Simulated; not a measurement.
What a trial cell of Tl3I relaxes into

All numbers below come from DFT PBE, scalar-relativistic, plane waves, PAW. Cutoff 420 eV, Γ-centred k mesh, Gaussian smearing, no spin polarisation in the final step.

The start puts Tl3I on the anti-BiF3 (D0_3) structure type (Fm-3m, No. 225), with I in place of Bi, Tl in place of F, at a guessed volume.

```
Tl I
1.0
     0.00000    4.20071    4.20071
     4.20071    0.00000    4.20071
     4.20071    4.20071    0.00000
Tl I
3 1
Direct
  0.50000 0.50000 0.50000
  0.25000 0.25000 0.25000
  0.75000 0.75000 0.75000
  0.00000 0.00000 0.00000
```

Cell and atoms relax at zero pressure; the relaxation can't lower the symmetry of the start.

Energies over the elements count from the elements' standard structures at the same level, with no empirical corrections.

**Question.** What does it relax into?

**Answer.** It keeps Fm-3m (No. 225). The result has the BiF3 (D0_3) structure. Conventional cell: a = 8.287 Å. Around Tl on Wyckoff site b (1 atom of the primitive cell) lie 8 Tl at 3.59 Å and 6 I at 4.14 Å; Tl on Wyckoff site c (2 atoms of the primitive cell) has 4 I at 3.59 Å, 4 Tl at 3.59 Å and 6 Tl at 4.14 Å; around I lie 8 Tl at 3.59 Å and 6 Tl at 4.14 Å.

```xyz
4
Lattice="0.0000 4.1437 4.1437 4.1437 0.0000 4.1437 4.1437 4.1437 0.0000" Properties=species:S:1:pos:R:3 pbc="T T T"
Tl    4.1437    4.1437    4.1437
Tl    2.0719    2.0719    2.0719
Tl    6.2156    6.2156    6.2156
I     0.0000    0.0000    0.0000
```

**Question.** What are its volume, energy, density and gap?

**Answer.** The volume per atom is 35.58 Å³ and the density is 8.64 g/cm³. The energy over the elements is -0.08 eV/atom and the gap on the 10×10×10 mesh is 0 eV (a metal).

The final run used a 10×10×10 mesh on its 4-atom cell and 0.10 eV smearing. The k mesh leaves about 4 meV/atom of noise in metals. Spin–orbit coupling is left out. Symmetry constrained the relaxation, so the result can be a saddle point.

Cost: 2 runs of about 1.1 core-minutes in all, on AMD EPYC 7R43 (Zen 3) (shared hosts).